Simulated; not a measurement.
Method: DFT PBE, scalar-relativistic, plane waves, PAW. Cutoff 420 eV, Γ-centred meshes of about 0.25 Å⁻¹ or finer for metals and 0.3 Å⁻¹ for insulators (2π included), Gaussian smearing. No spin polarisation. Cell and atoms relax within the symmetry of the start, first on a coarse mesh.

One candidate of a structure search for Al3Ru2 was a cell proposed by chemical analogy (P4/m), with a guessed size:

```
CELL_PARAMETERS angstrom
6.15000 0.00000 0.00000
0.00000 6.15000 0.00000
0.00000 0.00000 3.70000
ATOMIC_POSITIONS crystal
Al 0.40000 0.80000 0.00000
Al 0.00000 0.00000 0.00000
Al 0.50000 0.50000 0.50000
Al 0.60000 0.20000 0.00000
Al 0.20000 0.40000 0.00000
Al 0.80000 0.60000 0.00000
Ru 0.70000 0.90000 0.50000
Ru 0.30000 0.10000 0.50000
Ru 0.10000 0.70000 0.50000
Ru 0.90000 0.30000 0.50000
```

**Question.** What does it relax into?

**Answer.** It goes from P4/m at 14.0 Å³/atom to P4/m at 13.9 Å³/atom. Conventional cell: a = 6.706 Å, c = 3.092 Å. Al on a site of symmetry m is surrounded by 6 Ru at 2.55–2.58 Å, 4 Al at 2.71–2.87 Å, 2 Al at 3.09 Å and 2 Al at 3.28 Å; Al on a site of symmetry 4/m is surrounded by 8 Ru at 2.69 Å, 4 Al at 2.87 Å and 2 Al at 3.09 Å; Al on a second site of symmetry 4/m is surrounded by 8 Al at 2.79 Å, 4 Ru at 2.86 Å and 2 Al at 3.09 Å; Ru is surrounded by 8 Al at 2.55–2.69 Å, 1 Al at 2.86 Å and 5 Ru at 3.09–3.11 Å.

```
Al Ru
1.0
     6.70646    0.00000    0.00000
     0.00000    6.70646    0.00000
     0.00000    0.00000    3.09242
Al Ru
6 4
Direct
  0.39223 0.82876 0.00000
  0.00000 0.00000 0.00000
  0.50000 0.50000 0.50000
  0.60777 0.17124 0.00000
  0.17124 0.39223 0.00000
  0.82876 0.60777 0.00000
  0.69591 0.87848 0.50000
  0.30409 0.12152 0.50000
  0.12152 0.69591 0.50000
  0.87848 0.30409 0.50000
```

**Question.** Compare it with the best structure found for Al3Ru2 at this level.

**Answer.** It lies 55 meV/atom above the lowest cell, which is no proven ground state. Space group I4/mmm (No. 139), tetragonal, a = 3.100 Å, c = 14.369 Å. Al on a site of symmetry 4mm has 4 Ru at 2.53 Å, 5 Al at 2.72–2.79 Å, 1 Ru at 2.88 Å and 4 Al at 3.10 Å; Al on a site of symmetry 4/mmm has 8 Ru at 2.67 Å, 2 Al at 2.79 Å and 4 Al at 3.10 Å; Ru is surrounded by 8 Al at 2.53–2.67 Å, 1 Al at 2.88 Å and 5 Ru at 3.04–3.10 Å. Counting all near atoms (those within 1.25 times the shortest distance at each site; a plus sign parts nearer from farther groups; a slash parts the counts of unlike sites), the guess's end has Al 12/14, Ru 14 and the lowest cell has Al 10+4/14, Ru 14. The lowest cell has 13.8 Å³/atom and no gap on its mesh; the guess's end has none either. The guess's end came back after random moves of its atoms, so it may be a metastable form.

Trial moments fell under 0.15 μB along the way in P4/m; another start might hold them. Some structure types and database cells were kept out of the candidates from the start, so a known form may be missing.

The relaxation changes the shape far more than the volume: the cell contracts along c and widens in the plane until its atoms lie close to a bcc lattice. The result is a CsCl-like Al-Ru arrangement in which the excess Al occupies some of the Ru positions. The lowest cell, which matches the Os2Al3 type, orders the same kind of lattice in layers instead.

In both, Ru keeps 8 close Al neighbours, as expected where Ru d states hybridise with Al s and p states. The number of Al-Al contacts in the first bcc shell is also the same, so a simple count of nearest-neighbour bonds can't explain the 55 meV/atom. What differs is their distribution. The guess gathers them around one Al with 8 Al at 2.79 Å and Ru only at 2.86 Å, whereas the layered cell gives every Al some short Ru contacts. This probably favours the layers, through better Ru-Al bonding and less local strain. Whether disorder of the excess Al would narrow the difference at high temperature remains open.

Wall time of the runs, where recorded: PBE single point (10 atoms), 39 s; PBE cell relaxation (3 runs, 5 to 10 atoms), 35 s to 2.5 min each. They ran on one thread of Intel Xeon Platinum 8488C (Sapphire Rapids). Launch command: `dft run input.yaml --threads 1 --pin off --max-ram 2560MiB --backend cpu --events-out ev --progress --plain --runs-dir out`. Each time covers all that its run computed. The hosts were shared, so the times are rough. The program was a development build.
